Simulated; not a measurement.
**Calculated with an electronic-structure code: YbGe₂Pd₂, settings compared**

The command:

```bash
dft run input.yaml --threads 1 --pin off --max-ram 2560MiB --backend cpu --events-out ev --progress --plain --runs-dir out
```

input.yaml:

```yaml
crystal:
  lattice:
    - [-0.049689, 4.258782, 0.018741]
    - [4.320895, -0.049689, -0.079305]
    - [2.228169, 2.082672, -5.042755]
  atoms:
    - { symbol: Ge, position: [0.006324, 0.004987, 0.001027] }
    - { symbol: Ge, position: [0.367811, 0.380818, 0.257358] }
    - { symbol: Yb, position: [0.623789, 0.622562, 0.755926] }
    - { symbol: Pd, position: [0.74659, 0.250277, 0.506501] }
    - { symbol: Pd, position: [0.242241, 0.743974, 0.498521] }
kpoints:
  mp_grid: { grid: [5, 5, 4], shift: [0.5, 0.0, 0.0] }
magnetization:
  spin_polarized: true
scf:
  occupations: { method: cold, width: 0.0472 }
hamiltonian:
  pseudopotentials: { kind: paw }
  xc: pbe
basis:
  ecutwfc: 420
output:
  forces: true
  stress: true
  eigenvalues: true
```

Origin of the cell: a cell with a point defect, so it need not be a known compound.

Output of this run (shortened):

```
SCF iter   1: F=—  HF=-36338.451772 eV  Δρ=1.06e-1  dr2=7.29e1  dr2_m=0.00e0  M=0.000 μB ∫|m|=0.000 μB  defer=21
SCF iter   2: F=—  HF=-36331.767307 eV  S|Δr|=    0.00e0  Δρ=1.11e-1  dr2=4.15e1  dr2_m=0.00e0  M=0.000 μB ∫|m|=0.000 μB  defer=174
SCF iter   3: F=—  HF=-36333.170004 eV  S|Δr|=    0.00e0  Δρ=4.83e-2  dr2=1.08e1  dr2_m=0.00e0  M=0.000 μB ∫|m|=0.000 μB  defer=158
SCF iter   4: F=—  HF=-36331.550726 eV  S|Δr|=    0.00e0  Δρ=4.00e-2  dr2=6.93e0  dr2_m=0.00e0  M=0.000 μB ∫|m|=0.000 μB  defer=182
SCF iter   5: F=—  HF=-36330.261546 eV  S|Δr|=    0.00e0  Δρ=2.50e-2  dr2=2.71e0  dr2_m=0.00e0  M=0.000 μB ∫|m|=0.000 μB  defer=183
[… 50 lines left out …]
SCF iter  56: F=-36329.911781 eV  HF=-36329.911781 eV  S|Δr|=    0.00e0  Δρ=4.56e-6  dr2=6.50e-8  dr2_m=0.00e0  M=0.000 μB ∫|m|=0.000 μB
SCF iter  57: F=-36329.911781 eV  HF=-36329.911781 eV  S|Δr|=    0.00e0  Δρ=3.89e-6  dr2=5.77e-8  dr2_m=0.00e0  M=0.000 μB ∫|m|=0.000 μB
SCF iter  58: F=-36329.911756 eV  HF=-36329.911782 eV  S|Δr|=    0.00e0  Δρ=6.97e-5  dr2=1.90e-5  dr2_m=0.00e0  M=0.000 μB ∫|m|=0.000 μB  κ⁻¹=1.0e0(r=1)
SCF iter  59: F=-36329.911780 eV  HF=-36329.911781 eV  S|Δr|=    0.00e0  Δρ=7.31e-6  dr2=2.33e-7  dr2_m=0.00e0  M=0.000 μB ∫|m|=0.000 μB  κ⁻¹=1.8e-3(r=2)
SCF iter  60: F=-36329.911781 eV  HF=-36329.911781 eV  S|Δr|=    0.00e0  Δρ=3.60e-6  dr2=5.15e-8  dr2_m=0.00e0  M=0.000 μB ∫|m|=0.000 μB
SCF 1 converged in 60 iterations: F = -36329.911781 eV  dr2 = 5.15e-8
this state was not tested for a lower state beside it, because cold or Methfessel-Paxton smearing, or corrected tetrahedra, fill the levels in a way that the test cannot read (fill_not_monotonic; see scf.lower_state_search)
SCF converged after 60 iterations
an eigenvalue changed by more than its tolerance at an iteration that met the thresholds in force, so the SCF went on 2 times, its first undamped step at iteration 57: the last check found none over its tolerance
Magnetization: 0.0000 μB (44.0000 up, 44.0000 down)
Absolute magnetization: 0.0000 μB (∫|ρ↑−ρ↓|)
Spin contamination: 0.0000 ħ² per cell (⟨S²⟩ above its minimum at these occupations)
Per-site moments (μB) at R_I (Å): [(0.0, 1.315706), (0.0, 1.012263), (0.0, 1.016430), (0.0, 1.016940), (0.0, 1.012263)]
Free energy (F): -36329.911781 eV
Harris-Foulkes:  -36329.911781 eV  (|F-HF|=5.70e-8)
Internal energy: -36329.911974 eV  (E = F + TS)
E sigma→0 (E₀):  -36329.911845 eV
Entropy (-TS):   0.000194 eV (0.039 meV/atom)
Fermi energy:    15.149211 eV
--- Per-component energies (eV) ---
  E_band       = -475.062986
  E_kinetic    = 1631.302554
  E_local      = -14687.659033  (includes V_loc(G=0)·N_el)
  E_nonlocal   = 1799.715621
  E_hartree    = 6349.502601
  E_xc         = -661.486084
  E_vxc        = -768.502446  (∫ρ·V_xc dr)
  E_paw        = -18882.321656  (= ΣΔE_a)
  E_vpaw       = -1148.943839  (= ΣTr[D̂ρ^β])
  E_aug_tail   = 0.001046  (compensation charges beyond the density's cutoff)
  E_ewald      = -11878.967023
[… 4 lines left out …]
  atom   1  Ge    -0.100085     0.005087     0.125353
  atom   2  Ge    -0.081937    -0.002692    -1.399007
  atom   3  Yb    -0.324472    -0.248201    -2.153332
  atom   4  Pd     0.342776    -0.144171     1.617825
  atom   5  Pd     0.163722     0.389974     1.809074
  max |Σ_I F_I| component: 8.64e-5 eV/Å
--- Stress (GPa, compression-positive) ---
       15.815951      -0.541552      -1.003219
       -0.541552      15.194553       1.181402
       -1.003219       1.181402      21.478908
  P = ⅓ Tr σ = 17.4965 GPa (174.965 kbar)
```

The same input was run again with these changes:

1. `basis.ecutwfc` 420 → "250 eV"; `hamiltonian.hubbard` default → { sites: [{ species: Yb, l: f, u_eff: 1.0 }], double_counting: amf }
2. `scf.algorithm` default → direct_min
3. `hamiltonian.hubbard` default → { sites: [{ species: Pd, l: d, u_eff: 4.0 }], double_counting: amf }; `basis.ecutwfc` 420 → "58.8 Ry"
4. `hamiltonian.xc` pbe → pbe96; `scf.max_iter` default → 60

```csv
run,end,SCF iterations,P (GPa),max force component (eV/Å),moment (μB),ΔE(σ→0) (meV/atom)
base,converged,60,17.50,2.153,0.00,0
1,converged,34,17.50,2.252,0.00,–
2,cut by time,14,–,–,–,–
3,cut by time,41,–,–,–,–
4,input refused,0,–,–,–,–
```

Energies are compared only where functional, datasets, charge and starting cell are the same.

Not properties of the system: run 1 (too coarse or loose: `basis.ecutwfc` = "250 eV").

Caveats of the base run: f shells without a U or exact exchange are poorly placed; no spin-orbit coupling, though heavy elements are present; spin is on but no moment was typed; the k mesh is coarse if the cell is a metal.

Run 1: the cutoff lies below the datasets' advice.

The base run ran for 260 s of wall time on 1 CPU thread(s) of a shared host, from the program's own first density.
